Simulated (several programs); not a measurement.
**CuCl (zincblende) from semi-empirical methods to plane-wave DFT**

Measured values to be reproduced:
- volume: 19.86 Å³ an atom (from the lattice constants; cubic cell edge; a printed reference work on rock salt and zinc blende crystal structures)

Zincblende CuCl, relaxed with r2SCAN in the unnamed code, was computed with several methods. It is cubic, F-43m (No. 216); a = 5.358 Å in the conventional setting, 19.22 Å³ an atom. Around Cu lie 4 Cl at 2.32 Å; around Cl lie 4 Cu at 2.32 Å. The values are computed, spin-unpolarised.

```yaml
crystal:
  lattice:
    - [0.00000, 2.67876, 2.67876]
    - [2.67876, 0.00000, 2.67876]
    - [2.67876, 2.67876, 0.00000]
  atoms:
    - { symbol: Cu, position: [0.00000, 0.00000, 0.00000] }
    - { symbol: Cl, position: [0.25000, 0.25000, 0.25000] }
```

Gaps and times are for a single point on this cell; volume and bulk modulus come from each method's own relaxation or energy curve at fixed shape. Times are rough, from shared hosts (Arm Neoverse V1; Arm Neoverse V2), and each method has its own mesh and cell size. A dagger marks a closed or tiny gap in a crystal that DFT finds insulating: a failure of the method or a wrong SCF state. PM7 (MOPAC), GFN1-xTB (tblite), GFN2-xTB (tblite) treat a cluster of cells at its zone centre, which samples few k points: where these miss a band edge, the gap comes out too large for that reason alone. Gaps from k meshes are read at a limited set of points (mesh, symmetry points, PBE's band edges), so each method's own least gap may be somewhat smaller. xTB and the PM methods were fitted mostly to molecules, and can miss a solid's gap by electronvolts. Minimal bases can be far off for gaps. Times of the plane-wave ladder aren't listed, since it ran on unlike processors and cards. GLLB-SC's gap includes the derivative discontinuity. d marks a direct gap, i an indirect one (no mark: not told apart), a dash a value that wasn't computed or didn't pass its checks.

| method | kind | gap (eV) | own volume (Å³/atom) | bulk modulus (GPa) | atoms computed | processor time |
| --- | --- | --- | --- | --- | --- | --- |
| PBEsol | semilocal | – | 18.51 | – | 2 | – |
| light PBE (260 eV and a coarse mesh) | light plane-wave | 0.85 d | – | – | 2 | 0.91 s |
| PBE | semilocal | 0.60 d | 19.94 | 49 | 2 | – |
| PBE/single zeta (GPAW) | small basis | overlap 0.06† | – | – | 2 | – |
| LDA | semilocal | 0.45 d | 17.65 | – | 2 | – |
| GFN1-xTB (tblite) | tight binding | 1.82 | 20.89 | 60 | cluster | – |
| GFN2-xTB (tblite) | tight binding | 2.55 | 18.55 | 59 | cluster | – |
| r2SCAN | semilocal | 0.97 d | 19.22 | 57 | 2 | – |
| PBE/SZV (CP2K) | small basis | 0.00† | – | – | 2 | – |
| GLLB-SC (GPAW) | model potential | 2.54 | – | – | 2 | – |
| PBE/DZVP (CP2K) | small basis | 0.55 d | 20.38 | 45 | 2 | – |
| LC-ωPBE | hybrid | 7.57 d | – | – | 2 | – |
| PBE0 | hybrid | 3.12 d | – | – | 2 | – |
| HSE06 | hybrid | 2.41 d | 20.22 | – | 2 | – |
| PM7 (MOPAC) | semi-empirical | 3.78 | – | – | cluster | – |
| DDH-PBE0 | hybrid | 2.51 d | – | – | 2 | – |
| r2SCAN0 | hybrid | 3.39 d | – | – | 2 | – |

Against HSE06 (2.41 eV) and with closed or daggered gaps left aside, the nearest gap at the points sampled is that of DDH-PBE0 (+0.10 eV) and the farthest that of LC-ωPBE (+5.16 eV). HSE06 is only a yardstick of convenience, and nearness to it can be luck.

Volumes against r2SCAN's: PBEsol -3.7 %, PBE +3.7 %, LDA -8.2 %, GFN1-xTB (tblite) +8.7 %, GFN2-xTB (tblite) -3.5 %, PBE/DZVP (CP2K) +6.0 %, HSE06 +5.2 %.

Comparison with experiment:
- Volume, measured 19.86 Å³ an atom: PBEsol -6.8 %, PBE +0.4 %, LDA -11.1 %, GFN1-xTB (tblite) +5.2 %, GFN2-xTB (tblite) -6.6 %, r2SCAN -3.2 %, PBE/DZVP (CP2K) +2.6 %, HSE06 +1.8 %.
The calculations are for a static lattice; samples hold vibrations, temperature and, in optical gaps, excitons. A measured value is shown where most reports agree with it, and only for the quantities listed.
